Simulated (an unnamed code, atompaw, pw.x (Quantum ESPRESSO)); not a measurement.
# pw.x on fcc Te: one setting changed

Potential: PAW, atompaw 4.2.0.5, PBE; core [Kr] 4d10, reference 5s2 5p4; waves: 5s (bound): rc 1.55 bohr; 5s channel at 0.9 Ry: rc 2.10 bohr; 5p (bound): rc 2.10 bohr; 5p channel at 1.45 Ry: rc 2.10 bohr; 5d channel at 0.3 Ry: rc 2.10 bohr; 5d channel at 2.95 Ry: rc 2.10 bohr; local part: bessel scheme, radius 1.70 bohr; core correction: smooth core density matched at 1.10 bohr; augmentation: sinc compensation charge, radius 2.05 bohr; PAW radius 2.10 bohr; waves and projectors: custom rrkj gramschmidtortho.

The reference run (k-mesh 12³, cutoffs 45/450 Ry, Fermi–Dirac 0.01 Ry, mixing_beta 0.4, conv_thr 1e-9, no spin) gives 0.05 GPa at 28.359 Å³/atom, where all-electron LAPW gives 0.13 GPa. This run, with its own iteration cap, changes ecutwfc to 3, a wrong or extreme entry chosen on purpose.

```
&control
  calculation='scf', prefix='x', pseudo_dir='./', outdir='./tmp', tstress=.true., disk_io='none'
/
&system
  ibrav=0, nat=1, ntyp=1, ecutwfc=3, ecutrho=450, nbnd=10,
  occupations='smearing', smearing='fd', degauss=0.01
/
&electrons
  conv_thr=1e-09, mixing_beta=0.4, electron_maxstep=70
/
ATOMIC_SPECIES
Te 1.0 Te.UPF
CELL_PARAMETERS angstrom
  0.00000000 2.42039904 2.42039904
  2.42039904 0.00000000 2.42039904
  2.42039904 2.42039904 0.00000000
ATOMIC_POSITIONS crystal
Te 0.0000 0.0000 0.0000
K_POINTS automatic
12 12 12 0 0 0
```

```bash
pw.x < Te.scf.in > Te.scf.out
```

**Question.** How does the run end?

**Answer.** It stops with "memory_report: more bands than PWs!".

```
Message from routine setup:
     using ibrav=0 with symmetry is DISCOURAGED, use correct ibrav instead
     lattice parameter (alat)  =       6.4685  a.u.
     unit-cell volume          =     191.3760 (a.u.)^3
     number of electrons       =         6.00
     number of Kohn-Sham states=           10
     kinetic-energy cutoff     =       3.0000  Ry
     charge density cutoff     =     450.0000  Ry
     scf convergence threshold =      1.0E-09
     Exchange-correlation= SLA PW PBX PBC
     number of k points=    72  Fermi-Dirac smearing, width (Ry)=  0.0100
     Error in routine memory_report (1):
     more bands than PWs!
```

The run took about 0.7 s on one core of a shared host (Intel(R) Xeon(R) Platinum 8259CL CPU @ 2.50GHz, 96 threads, 755 GiB, load 34).

The version of Quantum ESPRESSO was 7.5.
